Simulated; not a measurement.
All numbers below come from an electronic-structure code, DFT PBE, scalar-relativistic, plane waves, PAW. All cells share a 420 eV cutoff and Γ-centred k meshes spaced at most about 0.3 Å⁻¹ (about 0.25 or finer for metals, 2π included). No spin polarisation.

All energies are static (0 K, no zero-point motion).

**Question.** Order these relaxed structures of Ge₇As by energy, lowest first, with the energy over the lowest of them.
A. Space group P-6m2 (No. 187), hexagonal, a = 8.108 Å, c = 6.861 Å. Ge on a site of symmetry m is surrounded by 3 Ge at 2.49–2.50 Å and 1 As at 2.54 Å; Ge on a second site of symmetry m has 4 Ge at 2.49–2.52 Å; Ge on a site of symmetry 3m is surrounded by 4 Ge at 2.49–2.53 Å; As has 3 Ge at 2.54 Å and 1 As at 2.78 Å.
B. Space group P-43m (No. 215), cubic, a = 5.825 Å. Ge on a site of symmetry 3m is surrounded by 3 Ge at 2.51 Å and 1 As at 2.56 Å; around Ge on a site of symmetry -42m lie 4 Ge at 2.51 Å; As has 4 Ge at 2.56 Å.

**Answer.** B (0 meV/atom), A (11 meV/atom). Counting Ge atoms around As (those within 1.25 times the shortest such distance or 1.15 times the sum of covalent radii): B has As 4; A has As 3. B and A both hold Ge–Ge bonds in all directions. Both come from invented guesses. The lowest form computed isn't among them: it has space group P-3m1 (No. 164), 23.8 Å³/atom and lies 54 meV/atom below the best shown. Even the lowest of the cells shown lies +0.06 eV/atom against the elements.

The k mesh leaves some 4 meV/atom of noise in the energy of each metallic cell. Cells relaxed within their symmetry can be saddle points. Some candidate types were left out of the draw beforehand, so a known form may be missing.
